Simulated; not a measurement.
A crystal relaxed with r2SCAN has space group I4/mmm (No. 139) and a = 4.153 Å, c = 16.984 Å.

```json
{"atom": "Mg", "site": "4e", "x": "0.5000", "y": "0.5000", "z": "0.3305"}
{"atom": "Xx", "site": "4e", "x": "0.5000", "y": "0.5000", "z": "0.1760"}
{"atom": "Xx", "site": "2a", "x": "0.0000", "y": "0.0000", "z": "0.0000"}
{"atom": "Sr", "site": "2b", "x": "0.5000", "y": "0.5000", "z": "0.0000"}
```

The r2SCAN gap is direct at Γ: 2.37 eV. HSE06 gives a direct gap of 2.49 eV at Γ. Meshes: r2SCAN 8×8×8, HSE06 6×6×6. r2SCAN's ε∞ is 5.7 along x and y, 5.6 along z.

Task: Which element is Xx?
A. O
B. Te
C. Se
D. S

Result: C. Xx is Se: an ordered 6-atom cell of SrMg₂Se₃ on the rocksalt lattice (I4/mmm). Around Mg lie 6 Se at 2.62–2.94 Å; around Se lie 5 Mg at 2.62–2.94 Å and 1 Sr at 2.99 Å; around Se lie 2 Mg at 2.88 Å and 4 Sr at 2.94 Å; around Sr lie 6 Se at 2.94–2.99 Å.

No spin polarisation. The prototype was imposed, so other structures may be more stable.

The runs are scalar-relativistic, without spin-orbit coupling.

For a response run the program warns that the ground state's bands aren't all converged, so ε∞ carries an extra error.
